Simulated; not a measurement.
Input, command and steps of a relaxation.

```yaml
crystal:
  lattice:
    - [6.4228021247, 0.0, 0.0]
    - [0.0, 7.1216339595, 0.0]
    - [0.0, 0.0, 3.7500391381]
  atoms:
    - { symbol: Cs, position: [0.0, 0.0, 0.0] }
    - { symbol: Cs, position: [0.5, 0.5, 0.5] }
    - { symbol: P, position: [0.278, 0.362, 0.0] }
    - { symbol: P, position: [0.722, 0.638, 0.0] }
    - { symbol: P, position: [0.778, 0.138, 0.5] }
    - { symbol: P, position: [0.222, 0.862, 0.5] }
basis:
  ecutwfc: 420
kpoints:
  mp_grid: { grid: [4, 4, 4] }
hamiltonian:
  xc: pbe
scf:
  occupations: { method: gaussian, width: 0.1 }
  lower_state_search: "off"
output:
  forces: true
  stress: true
  eigenvalues: true
relax:
  adjacent_minimum: "off"
  f_tol: 0.04
  max_steps: 70
  cell: { stress_tol: 0.4 }
```

```bash
dft run input.yaml --threads 1 --pin off --max-ram 2560MiB --backend cpu --events-out ev --progress --plain --runs-dir out
```

Method: DFT PBE, scalar-relativistic, plane waves, PAW.

Of 23 frames 10 are shown, positions in Å and forces in eV/Å; the SCF threshold varies from step to step. Steps run on the plane waves of an earlier cell, with a Pulay correction in the pressure. The basis is chosen afresh for the last frame, the zero of the energies, and at times for earlier ones too; energy and pressure step there, also at an unchanged geometry. Here that happened at step 17 (-16 meV/atom, 0.5 GPa); the frames before carry an error of that size.

```xyz
6
Lattice="6.4228 0.0000 0.0000 0.0000 7.1216 0.0000 0.0000 0.0000 3.7500" Properties=species:S:1:pos:R:3:forces:R:3 pbc="T T T" step=1 free_energy_over_end_meV_per_atom=2493.87 pressure_GPa=12.11
Cs    0.0000    0.0000    0.0000    0.0000    0.0000    0.0000
Cs    3.2114    3.5608    1.8750    0.0000    0.0000    0.0000
P     1.7855    2.5780    0.0000   -1.9708   -1.1012    0.0000
P     4.6373    4.5436    0.0000    1.9708    1.1012    0.0000
P     4.9969    0.9828    1.8750   -1.9708    1.1012    0.0000
P     1.4259    6.1388    1.8750    1.9708   -1.1012    0.0000
6
Lattice="6.6662 0.0000 0.0000 0.0000 7.3997 0.0000 0.0000 0.0000 4.0401" Properties=species:S:1:pos:R:3:forces:R:3 pbc="T T T" step=3 free_energy_over_end_meV_per_atom=1988.06 pressure_GPa=2.56
Cs    0.0000    0.0000    0.0000    0.0000    0.0000    0.0000
Cs    3.3331    3.6998    2.0201    0.0000    0.0000    0.0000
P     1.5169    2.6886    0.0000   -1.1519    0.2987    0.0000
P     5.1493    4.7111    0.0000    1.1519   -0.2987    0.0000
P     4.8500    1.0112    2.0201   -1.1519   -0.2987    0.0000
P     1.8162    6.3885    2.0201    1.1519    0.2987    0.0000
6
Lattice="6.5238 0.0000 0.0000 0.0000 7.4245 0.0000 0.0000 0.0000 4.1514" Properties=species:S:1:pos:R:3:forces:R:3 pbc="T T T" step=6 free_energy_over_end_meV_per_atom=780.62 pressure_GPa=0.11
Cs    0.0000    0.0000    0.0000    0.0000    0.0000    0.0000
Cs    3.2619    3.7123    2.0757    0.0000    0.0000    0.0000
P     0.9652    2.9964    0.0000   -3.9270    2.6679    0.0000
P     5.5586    4.4281    0.0000    3.9270   -2.6679    0.0000
P     4.2271    0.7159    2.0757   -3.9270   -2.6679    0.0000
P     2.2967    6.7087    2.0757    3.9270    2.6679    0.0000
6
Lattice="6.7869 0.0000 0.0000 0.0000 7.5798 0.0000 0.0000 0.0000 4.1688" Properties=species:S:1:pos:R:3:forces:R:3 pbc="T T T" step=8 free_energy_over_end_meV_per_atom=238.51 pressure_GPa=4.94
Cs    0.0000    0.0000    0.0000    0.0000    0.0000    0.0000
Cs    3.3934    3.7899    2.0844    0.0000    0.0000    0.0000
P     0.7447    3.2039    0.0000    1.7084   -1.2889    0.0000
P     6.0422    4.3759    0.0000   -1.7084    1.2889    0.0000
P     4.1381    0.5860    2.0844    1.7084    1.2889    0.0000
P     2.6487    6.9937    2.0844   -1.7084   -1.2889    0.0000
6
Lattice="7.0258 0.0000 0.0000 0.0000 8.6480 0.0000 0.0000 0.0000 4.1068" Properties=species:S:1:pos:R:3:forces:R:3 pbc="T T T" step=11 free_energy_over_end_meV_per_atom=137.92 pressure_GPa=-0.41
Cs    0.0000    0.0000    0.0000    0.0000    0.0000    0.0000
Cs    3.5129    4.3240    2.0534    0.0000    0.0000    0.0000
P     0.5660    3.5099    0.0000   -0.2937    0.1566    0.0000
P     6.4598    5.1381    0.0000    0.2937   -0.1566    0.0000
P     4.0789    0.8141    2.0534   -0.2937   -0.1566    0.0000
P     2.9469    7.8339    2.0534    0.2937    0.1566    0.0000
6
Lattice="6.5618 0.0000 0.0000 0.0000 9.1630 0.0000 0.0000 0.0000 4.1631" Properties=species:S:1:pos:R:3:forces:R:3 pbc="T T T" step=13 free_energy_over_end_meV_per_atom=99.43 pressure_GPa=-1.26
Cs    0.0000    0.0000    0.0000    0.0000    0.0000    0.0000
Cs    3.2809    4.5815    2.0816    0.0000    0.0000    0.0000
P     0.3708    3.6555    0.0000   -0.4516    0.2890    0.0000
P     6.1911    5.5075    0.0000    0.4516   -0.2890    0.0000
P     3.6517    0.9260    2.0816   -0.4516   -0.2890    0.0000
P     2.9102    8.2370    2.0816    0.4516    0.2890    0.0000
6
Lattice="5.8611 0.0000 0.0000 0.0000 8.8505 0.0000 0.0000 0.0000 4.3516" Properties=species:S:1:pos:R:3:forces:R:3 pbc="T T T" step=16 free_energy_over_end_meV_per_atom=21.25 pressure_GPa=0.01
Cs    0.0000    0.0000    0.0000    0.0000    0.0000    0.0000
Cs    2.9305    4.4252    2.1758    0.0000    0.0000    0.0000
P     0.0107    3.4378    0.0000   -0.0160    0.0262    0.0000
P     5.8503    5.4127    0.0000    0.0160   -0.0262    0.0000
P     2.9413    0.9875    2.1758   -0.0160   -0.0262    0.0000
P     2.9198    7.8630    2.1758    0.0160    0.0262    0.0000
6
Lattice="5.8090 0.0000 0.0000 0.0000 8.9113 0.0000 0.0000 0.0000 4.4199" Properties=species:S:1:pos:R:3:forces:R:3 pbc="T T T" step=18 free_energy_over_end_meV_per_atom=2.93 pressure_GPa=0.35
Cs    0.0000    0.0000    0.0000    0.0000    0.0000    0.0000
Cs    2.9045    4.4557    2.2099    0.0000    0.0000    0.0000
P     0.0071    3.4679    0.0000   -0.0103    0.0098    0.0000
P     5.8019    5.4434    0.0000    0.0103   -0.0098    0.0000
P     2.9116    0.9878    2.2099   -0.0103   -0.0098    0.0000
P     2.8974    7.9235    2.2099    0.0103    0.0098    0.0000
6
Lattice="5.7632 0.0000 0.0000 0.0000 9.0261 0.0000 0.0000 0.0000 4.5749" Properties=species:S:1:pos:R:3:forces:R:3 pbc="T T T" step=21 free_energy_over_end_meV_per_atom=0.60 pressure_GPa=0.10
Cs    0.0000    0.0000    0.0000    0.0000    0.0000    0.0000
Cs    2.8816    4.5131    2.2874    0.0000    0.0000    0.0000
P     0.0033    3.5269    0.0000   -0.0041   -0.1341    0.0000
P     5.7598    5.4992    0.0000    0.0041    0.1341    0.0000
P     2.8849    0.9861    2.2874   -0.0041    0.1341    0.0000
P     2.8782    8.0400    2.2874    0.0041   -0.1341    0.0000
6
Lattice="5.7104 0.0000 0.0000 0.0000 9.0365 0.0000 0.0000 0.0000 4.6313" Properties=species:S:1:pos:R:3:forces:R:3 pbc="T T T" step=23 free_energy_over_end_meV_per_atom=0.00 pressure_GPa=-0.01
Cs    0.0000    0.0000    0.0000    0.0000    0.0000    0.0000
Cs    2.8552    4.5183    2.3156    0.0000    0.0000    0.0000
P     0.0009    3.5291    0.0000   -0.0012    0.0172    0.0000
P     5.7095    5.5075    0.0000    0.0012   -0.0172    0.0000
P     2.8561    0.9892    2.3156   -0.0012   -0.0172    0.0000
P     2.8543    8.0473    2.3156    0.0012    0.0172    0.0000
```

The start puts this composition into another compound's structure type, which needn't suit it. The cell swells from 28.6 to 39.8 Å³ an atom, so the end can be far from any stable crystal. At the end the space group is Immm (tolerance 0.05 Å).

Time: 3.8 min on 1 thread of Arm Neoverse V2, on a shared host, peak memory 0.5 GiB.

The k mesh is coarse.